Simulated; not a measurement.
Method: DFT PBE, scalar-relativistic, plane waves, PAW, and for the lanthanide a 4f-in-core norm-conserving potential. Several structures of NdGa₂ from a search were relaxed, and the powder pattern of one of them was computed from 10° to 70° in 2θ (λ = 1.5406 Å).

Cu Kα1 powder pattern (kinematic, no thermal factors).
| 2θ (°) | relative intensity |
| --- | --- |
| 12.46 | 2 |
| 23.84 | 19 |
| 25.07 | 11 |
| 28.79 | 39 |
| 31.48 | 52 |
| 32.44 | 38 |
| 38.00 | 19 |
| 38.54 | 100 |
| 41.16 | 62 |
| 43.43 | 2 |
| 48.12 | 6 |
| 48.36 | 3 |
| 48.81 | 7 |
| 51.46 | 3 |
| 53.36 | 18 |
| 55.85 | 14 |
| 57.26 | 22 |
| 59.62 | 20 |
| 61.38 | 1 |
| 65.14 | 1 |
| 65.70 | 3 |
| 67.53 | 7 |
| 67.92 | 4 |
| 68.99 | 10 |
| 69.53 | 4 |
| 69.56 | 7 |

Question: Which structure gives it?
A.

```cif
data_structure
_symmetry_space_group_name_H-M 'Fd-3m:1'
_symmetry_Int_Tables_number 227
_cell_length_a 7.9605
_cell_length_b 7.9605
_cell_length_c 7.9605
_cell_angle_alpha 90.000
_cell_angle_beta 90.000
_cell_angle_gamma 90.000
_cell_volume 504.46
loop_
_atom_site_label
_atom_site_type_symbol
_atom_site_symmetry_multiplicity
_atom_site_Wyckoff_symbol
_atom_site_fract_x
_atom_site_fract_y
_atom_site_fract_z
_atom_site_occupancy
Nd1 Nd 8 b 0.00000 0.00000 0.50000 1
Ga1 Ga 16 c 0.12500 0.12500 0.12500 1
```

B.

```cif
data_structure
_symmetry_space_group_name_H-M 'P4/nmm:1'
_symmetry_Int_Tables_number 129
_cell_length_a 4.3825
_cell_length_b 4.3825
_cell_length_c 7.0975
_cell_angle_alpha 90.000
_cell_angle_beta 90.000
_cell_angle_gamma 90.000
_cell_volume 136.32
loop_
_atom_site_label
_atom_site_type_symbol
_atom_site_symmetry_multiplicity
_atom_site_Wyckoff_symbol
_atom_site_fract_x
_atom_site_fract_y
_atom_site_fract_z
_atom_site_occupancy
Nd1 Nd 2 c 0.00000 0.50000 0.68032 1
Ga1 Ga 2 c 0.00000 0.50000 0.24311 1
Ga2 Ga 2 a 0.00000 0.00000 0.00000 1
```

C.

```cif
data_structure
_symmetry_space_group_name_H-M 'P6/mmm'
_symmetry_Int_Tables_number 191
_cell_length_a 4.2782
_cell_length_b 4.2782
_cell_length_c 4.2742
_cell_angle_alpha 90.000
_cell_angle_beta 90.000
_cell_angle_gamma 120.000
_cell_volume 67.75
loop_
_atom_site_label
_atom_site_type_symbol
_atom_site_symmetry_multiplicity
_atom_site_Wyckoff_symbol
_atom_site_fract_x
_atom_site_fract_y
_atom_site_fract_z
_atom_site_occupancy
Nd1 Nd 1 a 0.00000 0.00000 0.00000 1
Ga1 Ga 2 d 0.33333 0.66667 0.50000 1
```

Answer: B. Its strongest line, at 2θ = 38.54°, has d = λ/(2 sin θ) = 2.334 Å and is the (1 1 2) reflection of the conventional P4/nmm cell with a = 4.382 Å, c = 7.097 Å. The others have their strongest lines at 31.9° (P6/mmm); 37.4° (Fd-3m). In energy it lies 148 meV/atom above the lowest of those shown.

These are computed cells and needn't be stable.

The lanthanide is trivalent by construction, without f bands, f moments or other valences.

Cost: 3 of the runs behind this (PBE cell relaxation; inputs of 3 to 6 atoms) took 98 s to 5.6 min of wall time each, on one thread of Intel Xeon Platinum 8259CL (Skylake/Cascade Lake). Launch command: `dft run input.yaml --threads 1 --pin off --max-ram 2816MiB --backend cpu --events-out ev --progress --plain --runs-dir out`. The hosts were shared, and the program was a development build.
